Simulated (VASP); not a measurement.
CrI2, 3 atoms in the cell. Symmetry: R-3m, No. 166, trigonal system. The conventional cell has a = 4.408 Å, b = 4.408 Å, c = 19.990 Å, α = 90.00°, β = 90.00°, γ = 120.00°. Around Cr (site symmetry -3m) lie 6 I at 3.02 Å. I (site symmetry 3m) is surrounded by 3 Cr at 3.02 Å. The cell was built by a generator and needn't be a form met in nature.

| Item | Value |
| --- | --- |
| Program | VASP 6.6.1 |
| Task | single point |
| Functional | PBEsol |
| Potentials or basis | VASP PAW PBE potentials, release 64 (Cr_pv, I) |
| Cutoff | 520 eV |
| k mesh | 5 × 5 × 5 |
| Occupations | gaussian, width 0.05 eV |
| Spin | collinear spin, ferromagnetic start |
| Starting moments | [3.0, 0.0, 0.0] μB |
| Further INCAR settings | ALGO = Normal; EDIFF = 1e-06; NBANDS = 24 |

Potentials or basis: VASP PAW PBE potentials, release 64 (Cr_pv, I).

Run with:

```sh
$ cat potpaw_PBE.64/Cr_pv/POTCAR potpaw_PBE.64/I/POTCAR > POTCAR
$ mpirun -np 1 vasp_std > vasp.out
```

Hardware: 1 thread of AMD EPYC 7R43 64-Core Processor (Zen 3), with other jobs on the host.

Question: How long does it take, and how much memory?

Answer: Wall time 3.9 min on 1 thread of AMD EPYC 7R43 64-Core Processor (Zen 3) (shared host), peak memory 0.5 GiB. Counts: scf iterations 15, k points 19.
